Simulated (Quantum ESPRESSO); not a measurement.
Crystal: CuO.

```xyz
2
Lattice="2.8363 0.0000 0.0000 -1.4182 2.4563 0.0000 0.0000 0.0000 2.7681" Properties=species:S:1:pos:R:3 pbc="T T T"
Cu    0.0000    0.0000    0.0000
O     1.4182    0.8188    1.3841
```

Measurements of this composition are mostly on another form, of space group No. 15.

Program: Quantum ESPRESSO 7.5. Alike in all runs: task projected density of states; potentials or basis SSSP 1.3 efficiency PBE; no spin polarisation; cell as given; k mesh 11 × 11 × 10; cutoff (eV) 748; smearing fermi-dirac 0.05 eV.

Problem. Order these runs on this cell by their pressure, lowest first.
A. level LDA; mixing beta 0.5
B. level LDA+U; U Cu d U = 6 eV; mixing beta 0.3
C. level LDA+U; U Cu d U = 8 eV; mixing beta 0.3
D. level LDA+U; U Cu d U = 2 eV; mixing beta 0.3
E. level LDA+U; U Cu d U = 4 eV; mixing beta 0.3

Solution. A (-16.5 GPa), D (-15.0 GPa), E (-13.2 GPa), B (-11.2 GPa), C (-8.9 GPa).

Caveats: the potentials were made for another functional, which shifts forces and pressure; an odd number of electrons without spin polarisation forces a metal; a magnetic or distorted state may lie lower; the run has no spin polarisation; U without spin polarisation on a metal has little footing (some runs); semilocal functionals often make such compounds metallic where correlation or magnetic order opens a gap, which also shifts bond lengths (some runs).

Runs at the PBE level aren't shown here.

Timing: 5 timed runs behind this (inputs of 2 atoms) took 49 to 65 s of wall time each (median 64 s), on one thread of Intel Xeon Platinum 8259CL (Skylake/Cascade Lake). The hosts were shared with other jobs, which can slow a run.
